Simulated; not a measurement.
Method: DFT PBE, scalar-relativistic, plane waves, PAW. All cells share a 420 eV cutoff and Γ-centred k meshes spaced about 0.3 Å⁻¹ or finer (0.25 for metals, 2π included). No spin polarisation.

Relaxed structures of Ti2TeAs2, with energies over the first row. Coordination counts As or Te atoms around Ti (for each partner element, those within 1.25 times its shortest distance or 1.15 times the sum of covalent radii, where it is the nearest in units of that sum or under 1.3; a plus sign parts groups by distance over the sum of covalent radii).

```json
{"#": "1", "form": "R3m", "sites": "Ti 3a, 3a; Te 3a; As 3a, 3a", "V (Å³/atom)": "21.0", "coordination": "Ti 6", "ΔE (meV/atom)": "0"}
{"#": "2", "form": "P3m1", "sites": "Ti 1c, 1b; Te 1a; As 1a, 1c", "V (Å³/atom)": "21.7", "coordination": "Ti 6", "ΔE (meV/atom)": "83"}
{"#": "3", "form": "I4/mmm", "sites": "Ti 4d; Te 2a; As 4e", "V (Å³/atom)": "20.2", "coordination": "Ti 4+4", "ΔE (meV/atom)": "135"}
```

A further structure, relaxed alike:

Space group P3m1 (No. 156). a = 3.788 Å, b = 3.788 Å, c = 8.787 Å, α = 90.00°, β = 90.00°, γ = 120.00°
| atom | site | symmetry | x | y | z |
| --- | --- | --- | --- | --- | --- |
| Ti | 1c | 3m. | 0.6667 | 0.3333 | 0.8001 |
| Ti | 1b | 3m. | 0.3333 | 0.6667 | 0.4816 |
| Te | 1a | 3m. | 0.0000 | 0.0000 | 0.2823 |
| As | 1a | 3m. | 0.0000 | 0.0000 | 0.6397 |
| As | 1a | 3m. | 0.0000 | 0.0000 | 0.9579 |

**Question.** Place it among the others.

**Answer.** It falls between rows 1 and 2, 59 meV/atom above row 1, with space group P3m1 (No. 156) and 21.8 Å³/atom. Counting As or Te atoms around Ti, this cell and row 1 both have Ti 6. Ti on its first site has 6 As at 2.59–2.60 Å; Ti on its second site is surrounded by 3 As at 2.59 Å and 3 Te at 2.80 Å; Te has 3 Ti at 2.80 Å, 1 As at 2.85 Å and 1 As at 3.14 Å; As on its first site is surrounded by 6 Ti at 2.59–2.60 Å, 1 As at 2.80 Å and 1 Te at 3.14 Å; 1 more site not described.

The k mesh leaves some 4 meV/atom of noise in the energy of each metallic cell. Weakly bound directions are ill-defined at this level, which has no dispersion term (P3m1 at 21.7 Å³/atom), and this can change margins and order among such cells. These runs have no spin–orbit coupling, which can matter for Te. A magnetic state wasn't ruled out in cells without spin, among them I4/mmm. Trial moments fell under 0.15 μB along the way in R3m and P3m1; another start might hold them. With atoms moved at random, row 1 came back. Row 2, row 3 and the further cell had no clear such test and can be saddle points.

Wall times with 5 atoms in the input, where recorded: PBE single point (4 runs), 18 to 38 s each; PBE cell relaxation (4 runs), 78 s to 3.7 min each. They ran on one thread of Intel Xeon Platinum 8375C (Ice Lake). Launch command: `dft run input.yaml --threads 1 --pin off --max-ram 2560MiB --backend cpu --events-out ev --progress --plain --runs-dir out`. Each time covers all that its run computed. The hosts were shared, so the times are rough. The program was a development build.
